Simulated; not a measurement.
# Is this Al₆Ni₅Pd stable against decomposition?

Computed with DFT PBE, scalar-relativistic, plane waves, PAW. All cells share a 420 eV cutoff and Γ-centred k meshes spaced at most about 0.3 Å⁻¹ (about 0.25 or finer for metals, 2π included). No spin polarisation.

The zero of energy is the elements' standard structures at the same level; no fitted shifts are applied.

These are static total energies at zero pressure. The k mesh leaves some 4 meV/atom of noise in the energy of each metallic cell.

The competitors are the elements and 17 reference phases of this chemical system (from databases or known types, among them Al21Pd8, Al2Ni3, Al2Pd, Al3Ni, Al3Ni2, Al3Ni5, Al3Pd, Al3Pd2), relaxed at the same level; other known phases may be missing.

The candidate was reached from: Ni/Pd ordered on a cell of AlPd.

```
Al Ni Pd
1.0
     2.91473    0.00000    0.00000
     0.00000    2.91473    0.00000
     0.00000    0.00000   17.69257
Al Ni Pd
6 5 1
Direct
  0.00000 0.00000 0.75694
  0.00000 0.00000 0.91910
  0.00000 0.00000 0.08089
  0.00000 0.00000 0.24306
  0.00000 0.00000 0.40514
  0.00000 0.00000 0.59486
  0.50000 0.50000 0.83830
  0.50000 0.50000 0.00000
  0.50000 0.50000 0.16170
  0.50000 0.50000 0.32410
  0.50000 0.50000 0.67590
  0.50000 0.50000 0.50000
```

Q: Is it stable, and against what?

A: Not stable. Its formation energy is -0.682 eV/atom. The lowest competing mixture at this composition is this:

```csv
phase,space group,source,share of atoms,ΔE_f (eV/atom)
AlNi,P4/mmm (No. 123),Materials Project,0.8333,-0.653
AlPd,P2_13 (No. 198),Materials Project,0.1667,-0.901
```

The mixture lies at -0.694 eV/atom, and the candidate lies 12 meV/atom above it (13 meV/atom from unrounded values). The candidate matches no cell in the subsets of the Crystallography Open Database and the Materials Project at hand. That margin is within the range where metastable phases are often made. Checks: no imaginary mode at Γ (other wave vectors untested).
